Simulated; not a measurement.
Input

```yaml
crystal:
  lattice:
    - [14.0, 0.0, 0.0]
    - [0.0, 14.4, 0.0]
    - [0.0, 0.0, 14.8]
  atoms:
    - { symbol: Pa, position: [0.5, 0.5, 0.5], spin: 5.0 }
  symmetry: { detect: false, time_reversal: true }
hamiltonian:
  xc: r2scan
  pseudopotentials:
    kind: paw
    paw:
      Pa: "pseudopotentials/Pa.paw"
basis:
  ecutwfc: 500
  fft_grid_basis: typed
kpoints:
  mp_grid: { grid: [1, 1, 1], shift: [0, 0, 0] }
magnetization:
  spin_polarized: true
scf:
  occupations: { method: fermi_dirac, width: 0.01 }
```

Terminal output

```
Warning: where an SCF of this run starts from atoms to list the orders of its open shells, Pa (site 0, from 0) starts with 1.24 μB on its 5f shell and 1.76 μB on its 6d shell, in the place of the 5.00 μB that the deck gives it: its open shells can hold no more by Hund's first rule. To start from spheres of the given moment, type scf.initial_density.shell_occupations: []
band count auto-derived: 16 (N_el = 13.0; filled up to band 7; 13 by the electrons, moments and atoms)
Engine: dft, x86_64-unknown-linux-gnu
Pseudopotentials: kind: paw
Pseudopotential: Pa, paw, valence charge 13, recommended cutoff 500 eV (meta_gga) 
Functional definition: r2SCAN
  parameter k0 = 0.174
  parameter k1 = 0.065
  parameter a1 = 4.9479
  exchange = r2scan_x(k0 = k0, k1 = k1, a1 = a1)
  correlation = r2scan_c
Crystal: 1 atoms, lattice volume = 2983.680 Å³
Basis set: ecut = 500 eV, 75747 PW (Γ), exchange–correlation on 432×432×432 points (64 copies of the dense FFT grid, shifted against one another)
Bands: 16, of which v1, the nominal top of the filled ones, is band 7 counted from 1 (6 counted from 0)
Symmetry: 1 space group operations
k-points: 1
Non-local potential: Pa, projectors of the file, l = 0: 3, l = 1: 2, l = 2: 2, l = 3: 3
PAW form: soft (Blöchl's): semilocal exchange-correlation on the pseudo side does not see the compensation charge
PAW frozen core: Pa, regenerated for the run's functional (the file was generated under x = pbe(κ = 0.804, μ = 0.2195149727645171), c = pbe(β = 0.06672455060314922))
PAW one-centre angular grid: Pa, 2702 points (default); XC on 160 Gauss nodes
Initial density: superposition of atomic densities (neutral atoms: chi_scale 0, normalization atom)
Starting moments: Σ|m| = 5 μB on 1 of 1 site
Initial wavefunctions: pseudopotential atomic-orbital guess
Functional: x = r2scan, c = r2scan; τ floored in thin density (d = 2e-4 eV/Å³)
iter 1 solved again at ethr=1.54e-4 eV; its pass at ethr=3.10e-3 eV (dr2=2.00e-2 eV) is discarded
SCF iter   1: F=—  HF=-13648.943239 eV  |F-HF|=—  |Δ(HF+E_count)|=         —  Δρ=9.35e-4 (↑9.35e-4 ↓3.06e-4)  dr2=2.01e-2  dr2_τ=3.40e-4  dr2_m=9.75e-3  M=3.000 μB ∫|m|=3.001 μB  β_m=1.00  ethr=1.54e-4  ⟨swp⟩=2.5  Hψ=511  notcnv=0
Mixer restart at iter 1: flushing history
automatic band count: the SCF goes on with 23 bands, as 16 were too few: the levels above may hold too much charge
spin=Collinear: Resta preconditioning applied to the charge; magnetization (m = ρ↑ − ρ↓) channel mixes plain (no charge-response kernel on spin).
...
Mixer restart at iter 39: flushing history
iteration 39: the SCF's residuals had fallen too slowly under its mixing. It goes on by minimising its free energy, and can end on another state than longer mixing would; under `scf.algorithm: density_mixing` no SCF does so, but by `scf.convergence.dm_fallback`
SCF iter  40: F=—  HF=-13651.195764 eV  |F-HF|=—  |Δ(HF+E_count)|=   8.17e-6  Δρ=3.24e-6 (↑3.24e-6 ↓2.26e-6)  dr2=1.77e-7  dr2_τ=6.87e-9  dr2_m=1.31e-7  M=3.000 μB ∫|m|=3.763 μB  ethr=7.88e-10  ⟨swp⟩=9.5  Hψ=409  notcnv=0
SCF iter  41: F=—  HF=-13651.195808 eV  |F-HF|=—  |Δ(HF+E_count)|=   4.38e-5  Δρ=4.12e-6 (↑4.12e-6 ↓1.28e-6)  dr2=2.76e-7  dr2_τ=9.92e-9  dr2_m=1.61e-7  M=3.000 μB ∫|m|=3.764 μB  ethr=7.88e-10  ⟨swp⟩=8.5  Hψ=365  notcnv=0
SCF iter  42: F=—  HF=-13651.195858 eV  |F-HF|=—  |Δ(HF+E_count)|=   5.08e-5  Δρ=3.41e-6 (↑3.41e-6 ↓1.72e-6)  dr2=1.93e-7  dr2_τ=7.04e-9  dr2_m=1.28e-7  M=3.000 μB ∫|m|=3.766 μB  ethr=7.88e-10  ⟨swp⟩=10.0  Hψ=389  notcnv=0
SCF iter  43: F=—  HF=-13651.195873 eV  |F-HF|=—  |Δ(HF+E_count)|=   1.50e-5  Δρ=2.81e-6 (↑2.81e-6 ↓1.15e-6)  dr2=4.01e-7  dr2_τ=5.23e-9  dr2_m=5.54e-8  M=3.000 μB ∫|m|=3.767 μB  ethr=7.88e-10  ⟨swp⟩=9.5  Hψ=351  notcnv=0
SCF iter  44: F=—  HF=-13651.195876 eV  |F-HF|=—  |Δ(HF+E_count)|=   2.68e-6  Δρ=1.99e-6 (↑1.99e-6 ↓7.76e-7)  dr2=2.53e-7  dr2_τ=2.87e-9  dr2_m=1.68e-8  M=3.000 μB ∫|m|=3.767 μB  ethr=7.88e-10  ⟨swp⟩=9.5  Hψ=323  notcnv=0
SCF iter  45: F=-13651.195876 eV  HF=-13651.195876 eV  |F-HF|=1.06e-8  |Δ(HF+E_count)|=   1.37e-7  Δρ=4.34e-7 (↑4.34e-7 ↓2.27e-7)  dr2=1.65e-8  dr2_τ=1.77e-10  dr2_m=1.33e-9  M=3.000 μB ∫|m|=3.767 μB  ethr=7.69e-10  ⟨swp⟩=5.5  Hψ=254  notcnv=0
SCF iter  46: F=-13651.195876 eV  HF=-13651.195876 eV  |F-HF|=1.05e-8  |Δ(HF+E_count)|=  2.36e-11  Δρ=4.34e-7 (↑4.34e-7 ↓2.28e-7)  dr2=1.65e-8  dr2_τ=1.77e-10  dr2_m=1.34e-9  M=3.000 μB ∫|m|=3.767 μB  ethr=1.27e-10  ⟨swp⟩=2.0  Hψ=154  notcnv=0
SCF 1 converged in 46 iterations: F = -13651.195876 eV  dr2 = 1.65e-8
iteration 46: the least curvature of the free energy that was read at this close is 0.002 (0.059 in the run's own bands): near zero (its residual is 0.007), and the free energy falls along no way that was tried (none was if the reading's last walks met no value under 0.05)
SCF converged after 46 iterations
Stability not told: the SCF's own minimisation came to no verdict on its close, and a probe of this close did not settle it; the lowest value that the minimisation read is 4.0e-2 (residual 1.3e-2): no lower mode is shown, and none is ruled out
Magnetization: 3.0000 μB (8.0000 up, 5.0000 down)
Absolute magnetization: 3.7616 μB (∫|ρ↑−ρ↓|, with the PAW one-centre terms)
Spin contamination: 0.3974 ħ² per cell (⟨S²⟩ above its minimum at these occupations)
Per-site moments (μB) at R_I (Å): [(3.0000863825314235, 5.775)]
Free energy (F): -13651.195876 eV
Harris-Foulkes:  -13651.195876 eV  (|F-HF|=1.05e-8)
Internal energy: -13651.195876 eV  (E = F + TS)
E sigma→0 (E₀):  -13651.195876 eV
Fermi energy:    -2.488020 eV
--- Per-component energies (eV) ---
  E_band       = -241.935284
  E_kinetic    = 237.606660
  E_local      = -1907.022874  (includes V_loc(G=0)·N_el)
  E_nonlocal   = 216.839844
  E_hartree    = 748.673030
  E_xc         = -204.990364
  E_vxc        = -174.698277  (∫ρ·V_xc dr)
  E_paw        = -12502.879800  (= ΣΔE_a)
  E_vpaw       = -122.429331  (= ΣTr[D̂ρ^β])
  E_aug_tail   = 0.000002  (compensation charges beyond the density's cutoff)
  E_vtau       = 10.426727  (kinetic-family band-sum trace: ∫τ·v_τ [+ j·A + Jᵃ·Aᵃ] dr)
  E_ewald      = -239.619320
  E_core_change = 0.196945  (= ΣΔE_core)
  E_smearing   = -0.000000  (= −TS)
  E_closure    = 0.000000  (closes the sum)
  Σ components = -13651.195876   (vs F -13651.195876, Δ=0.00e0)
--- Band table (eV) ---
  k-point 0 ↑: bands = ["-46.2793", "-22.8881", "-22.8367", "-22.6799", "-4.0643", "-3.0903", "-3.0669", "-2.9919", "-1.9840", "-1.9388", "-1.9280", "-1.7578", "-1.6958", "-1.6486", "-1.5909", "-1.1683", "-0.9418", "-0.7501", "-0.6775", "-0.3357", "0.2197", "0.8518", "0.8786"]
  k-point 0 ↓: bands = ["-45.1756", "-21.9529", "-21.7316", "-21.5729", "-3.6049", "-1.3791", "-1.3282", "-1.2012", "-0.9582", "-0.9319", "-0.8906", "-0.8315", "-0.8131", "-0.5617", "-0.5339", "-0.1373", "-0.0961", "-0.0821", "0.2647", "0.3155", "0.3564", "0.9364", "0.9829"]
```

Command:

```sh
dft run input.yaml --threads 4 --pin off --max-ram 8192MiB --backend cpu --events-out ev --progress --plain --runs-dir out
```

On 4 threads of Intel(R) Xeon(R) Platinum 8488C (Sapphire Rapids) (shared host) this took about 1400 s of wall time and 5600 s of CPU time, with 5.8 GiB at the peak.
